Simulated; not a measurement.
**Native point defects of zincblende BN under both growth limits**

Calculated with an electronic-structure code (density functional theory, PAW, plane waves); no spin–orbit coupling unless a column names it. Supercell of about 64 atoms, the single k point (¼, ¼, ¼) without its symmetry partners; each charge state relaxed with PBEsol, HSE06 on those atoms; monopole and alignment terms included (assumed dielectric constant 7.1). The valence top and gap of the host come from its small cell on a dense mesh, with the band extrema sought between the mesh points, lined up by the mean potential; the HSE06 gap is 5.80 eV and the formation enthalpy of one formula unit from the elements ΔH = -2.59 eV. E₀ is the formation energy with both elements as reservoirs and the Fermi level at the valence top. States whose charge sits in a host band, or whose spin is in doubt, are left out.

```
                                          defect  change in B atoms  change in N atoms  charge q  E₀ (eV)  moment (μB)  nearest atoms at the end (Å)
                B started at a second open point                  1                  0         0    12.57          1.0        N 1.42, N 1.55, B 1.59
                    B started in the widest void                  1                  0        +3     2.94  0 (no spin)        N 1.52, N 1.52, N 1.52
                    B started in the widest void                  1                  0        +2     6.00          1.0        N 1.49, N 1.49, N 1.49
                    B started in the widest void                  1                  0        +1     8.98  0 (no spin)        N 1.53, N 1.53, N 1.53
                    B started in the widest void                  1                  0         0    12.72          1.0        N 1.42, N 1.56, B 1.59
                    B started in the widest void                  1                  0        −1    17.11  0 (no spin)        N 1.36, B 1.44, B 1.67
         B started midway between two neighbours                  1                  0         0    11.25          1.0        N 1.28, B 1.54, B 1.56
                           B started on a N site                  1                 -1        +2     6.34  0 (no spin)        B 1.57, B 1.67, B 1.91
                           B started on a N site                  1                 -1        +1     6.59          1.0        B 1.58, B 1.68, B 1.68
                           B started on a N site                  1                 -1         0     8.05  0 (no spin)        B 1.59, B 1.60, B 1.60
                           B started on a N site                  1                 -1        −1    10.71          1.0        B 1.59, B 1.60, B 1.61
                           B started on a N site                  1                 -1        −2    14.77  0 (no spin)        B 1.58, B 1.58, B 1.58
                    N started in the widest void                  0                  1        −1    14.77  0 (no spin)        N 1.33, B 1.34, B 1.54
                           N started on a B site                 -1                  1        −2    20.45  0 (no spin)        N 1.70, N 1.70, N 1.71
                                     a B vacancy                 -1                  0        −3    17.02  0 (no spin)        N 1.68, N 1.69, N 1.69
                                     a N vacancy                  0                 -1        +3     2.60  0 (no spin)        B 1.90, B 1.91, B 1.91
                                     a N vacancy                  0                 -1        +2     3.00          1.0        B 1.78, B 1.79, B 1.79
                                     a N vacancy                  0                 -1        +1     3.58  0 (no spin)        B 1.64, B 1.65, B 1.65
                                     a N vacancy                  0                 -1         0     8.08          1.0        B 1.56, B 1.56, B 1.56
                                     a N vacancy                  0                 -1        −1    12.83  0 (no spin)        B 1.10, B 1.57, B 1.57
an added B started as a split pair with a B atom                  1                  0        +3     5.27  0 (no spin)        N 1.38, N 1.55, N 1.55
an added B started as a split pair with a B atom                  1                  0        +2     6.56          1.0        N 1.41, B 1.51, N 1.57
an added B started as a split pair with a B atom                  1                  0        +1     8.84  0 (no spin)        B 1.41, N 1.42, N 1.61
an added B started as a split pair with a B atom                  1                  0         0    11.25          1.0        N 1.53, N 1.53, B 1.54
an added B started as a split pair with a B atom                  1                  0        −1    16.48  0 (no spin)        N 1.41, B 1.45, N 1.45
an added B started as a split pair with a N atom                  1                  0         0    11.95          1.0        B 1.43, N 1.44, N 1.50
an added N started as a split pair with a N atom                  0                  1        +1     7.96  0 (no spin)        N 1.23, B 1.47, B 1.48
an added N started as a split pair with a N atom                  0                  1         0     9.34          1.0        N 1.27, B 1.43, B 1.43
an added N started as a split pair with a N atom                  0                  1        −1    12.97  0 (no spin)        N 1.31, B 1.40, B 1.40
```

The crystal is stable while Δμ(B) + Δμ(N) = ΔH with both Δμ ≤ 0 (other compounds ignored), and E = E₀ − ΣΔn·Δμ + q·E_F.

Q: At the B-rich limit (Δμ(B) = 0.00, Δμ(N) = -2.59 eV) with the Fermi level at mid-gap (2.90 eV), which two kinds of defect in the table cost least?

A: a N vacancy, q = +1: 3.89 eV; B started on a N site, q = −1: 5.22 eV. For the first, exp(−E/kT) is about 2e-20 a site at 1000 K, without vibrational entropy.

Q: At the B-rich limit (Δμ(B) = 0.00, Δμ(N) = -2.59 eV) with the Fermi level at the valence top (0.00 eV), which two kinds of defect in the table cost least?

A: a N vacancy, q = +3: 0.01 eV; B started in the widest void, q = +3: 2.94 eV. For the first, exp(−E/kT) is about 0.9 a site at 1000 K, without vibrational entropy.

Q: At the N-rich limit (Δμ(B) = -2.59, Δμ(N) = 0.00 eV) with the Fermi level at the valence top (0.00 eV), which two kinds of defect in the table cost least?

A: a N vacancy, q = +3: 2.60 eV; B started in the widest void, q = +3: 5.53 eV. For the first, exp(−E/kT) is about 8e-14 a site at 1000 K, without vibrational entropy.

Q: At the N-rich limit (Δμ(B) = -2.59, Δμ(N) = 0.00 eV) with the Fermi level at mid-gap (2.90 eV), which two kinds of defect in the table cost least?

A: a B vacancy, q = −3: 5.73 eV; a N vacancy, q = +1: 6.48 eV. For the first, exp(−E/kT) is about 1e-29 a site at 1000 K, without vibrational entropy.

Listed in one or two charges only, so possibly lower in others: B started at a second open point; B started midway between two neighbours; N started in the widest void; N started on a B site; a B vacancy; an added B started as a split pair with a N atom.

The answers range over the table alone; defects and charges missing from it could lie lower. One k point, a small cell and PBEsol atoms leave errors of several tenths of an eV, and HSE06's gap error moves the conduction edge.

The nitrogen vacancy is the main donor-like defect in the table, and the boron vacancy its acceptor counterpart. From +3 to +1 the nitrogen vacancy's E₀ rises only from 2.60 to 3.58 eV, then jumps to 8.08 eV when neutral. The first two electrons probably fill the symmetric, bonding combination of boron dangling orbitals, which also draws the boron atoms inward; the next must enter a higher, less bonding combination. The donor level from +1 to neutral therefore lies high in the gap but still deep, so the vacancy traps holes efficiently without being a good source of free electrons. Boron-rich growth would thus strongly hinder p-type doping, and nitrogen-rich growth eases this.

The triply negative boron vacancy becomes rapidly cheaper as the Fermi level rises, and under nitrogen-rich conditions its formation energy turns negative well before the conduction edge, which suggests severe compensation of donors. Migration barriers would be needed to tell whether grown crystals reach these equilibrium populations.

Time and hardware: 31 of the runs behind this (HSE06 single point; inputs of 2 to 65 atoms) took 5 s to 12 min of wall time each (median 44 s), on 2 to 8 threads of AMD EPYC 7R13 or Arm Neoverse V2 (where recorded), plus one NVIDIA GB200 or GB300 or H100 GPU for 16 of the runs. Launch command of the longest: `dft run in.yaml --threads 8 --pin off --max-ram 118750MiB --runs-dir r --events-out ev --progress --plain --backend cuda --devices 0,`. Some machines were shared, so the times are rough. The program was a development build.
